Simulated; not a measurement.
Method: DFT PBE, scalar-relativistic, plane waves, PAW. All cells share a 420 eV cutoff and Γ-centred k meshes spaced at most about 0.3 Å⁻¹ (about 0.25 or finer for metals, 2π included). No spin polarisation.

Temperature and zero-point effects are left out.

Compare these two cells of Sn3SbSe, each relaxed at this level.

A.

Space group Pm-3m (No. 221). a = 5.543 Å, b = 5.543 Å, c = 5.543 Å, α = 90.00°, β = 90.00°, γ = 90.00°
| atom | site | symmetry | x | y | z |
| --- | --- | --- | --- | --- | --- |
| Sn | 3d | 4/mm.m | 0.5000 | 0.0000 | 0.0000 |
| Sb | 1b | m-3m | 0.5000 | 0.5000 | 0.5000 |
| Se | 1a | m-3m | 0.0000 | 0.0000 | 0.0000 |

B.

Space group R3m:H (No. 160). a = 6.853 Å, b = 6.853 Å, c = 13.431 Å, α = 90.00°, β = 90.00°, γ = 120.00°
| atom | site | symmetry | x | y | z |
| --- | --- | --- | --- | --- | --- |
| Sn | 9b | .m | 0.0224 | 0.5112 | 0.0686 |
| Sb | 3a | 3m | 0.3333 | 0.6667 | 0.5548 |
| Se | 3a | 3m | 0.3333 | 0.6667 | 0.2575 |

**Question.** Which is lower in energy, and by how much?

**Answer.** B is lower, by 225 meV/atom. A has the antiperovskite type, space group Pm-3m (No. 221), 34.1 Å³/atom and no gap on its mesh; B has space group R3m (No. 160), 36.4 Å³/atom and no gap. Counting Sb or Se atoms around Sn (for each partner element, those within 1.25 times its shortest distance or 1.15 times the sum of covalent radii, where it is the nearest in units of that sum or under 1.3), A has Sn 2 and B has Sn 3. The lower one is the more open, so pressure narrows the difference. Even the lower one lies +0.12 eV/atom against the reference forms of the elements (uncorrected), so neither is stable at this level. In A, Sn has 2 Se at 2.77 Å, 4 Sb at 3.92 Å and 8 Sn at 3.92 Å; Sb has 12 Sn at 3.92 Å (long contacts); Se is surrounded by 6 Sn at 2.77 Å. In B, around Sn lie 1 Se at 2.87 Å, 1 Sb at 2.95 Å, 1 Se at 3.14 Å, 2 Sn at 3.20 Å and 2 Sn at 3.66 Å; around Sb lie 3 Sn at 2.95 Å; around Se lie 3 Sn at 2.87 Å and 3 Sn at 3.14 Å. Both come from invented guesses.

These runs have no spin–orbit coupling, which can matter for Sb. Cells relaxed within their symmetry can be saddle points.
